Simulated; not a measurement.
The elements of this relaxed trial crystal are hidden behind letters.

```
lattice vectors (Å)
   3.2337    0.0000    0.0000
  -1.6169    2.8005    0.0000
   0.0000    0.0000   14.6420
fractional positions
X 0.3333 0.6667 0.7705
X 0.3333 0.6667 0.4108
X 0.6667 0.3333 0.2295
X 0.6667 0.3333 0.5892
Z 0.3333 0.6667 0.0712
Z 0.6667 0.3333 0.9288
```

Computed with DFT PBE, scalar-relativistic, plane waves, PAW. Plane waves to 420 eV, a 12×12×4 mesh through Γ for the 6-atom cell and 0.10 eV Gaussian smearing; no spin polarisation.

```
Space group                                : P-3m1 (No. 164)
Conventional cell                          : a = 3.234 Å, c = 14.642 Å
Volume per atom                            : 22.10 Å³
Density                                    : 2.93 g/cm³
Energy over the elements                   : −0.08 eV/atom
Gap on the 12×12×4 mesh of the 6-atom cell : 0 eV (a metal)
```

Energies are uncorrected and count from the elements' standard states at the same level.

Q: X is a d-block element of period 4 and Z is a p-block element of period 3. Which elements are they?

A: X = Sc, Z = Al, so the formula is Sc2Al. Density times volume gives a mean mass of 2.93 × 22.10/1.6605 = 39.0 u per atom, and this set has 39.0 u. Among the elements that the hints allow, noble gases aside, only these give it. Sc on its first site is surrounded by 3 Al at 2.98 Å and 9 Sc at 3.23–3.25 Å; Sc on its second site has 12 Sc at 3.21–3.25 Å; around Al lie 3 Al at 2.80 Å, 3 Sc at 2.98 Å and 6 Al at 3.23 Å.

The cell is a metal run without spin; a magnetic state may lie lower. A later test with randomly moved atoms came back to the same energy, though modes that don't fit the test's cell weren't probed. Another cell of Sc2Al relaxed alike, in I4/mmm, lies 225 meV/atom lower, so this cell isn't the stable form at this level.

Wall time of the runs, where recorded: PBE single point (2 runs, 6 atoms), 0.92 to 4.2 s each; PBE cell relaxation (3 runs, 3 to 6 atoms), 4.9 to 60 s each. They ran on one thread of AMD EPYC 9R45 (Zen 5). Launch command: `dft run input.yaml --threads 1 --pin off --max-ram 2560MiB --backend cpu --events-out ev --progress --plain --runs-dir out`. The times give a sense of scale, and aren't a controlled comparison. The hosts were shared, so the times are rough. The program was a development build.
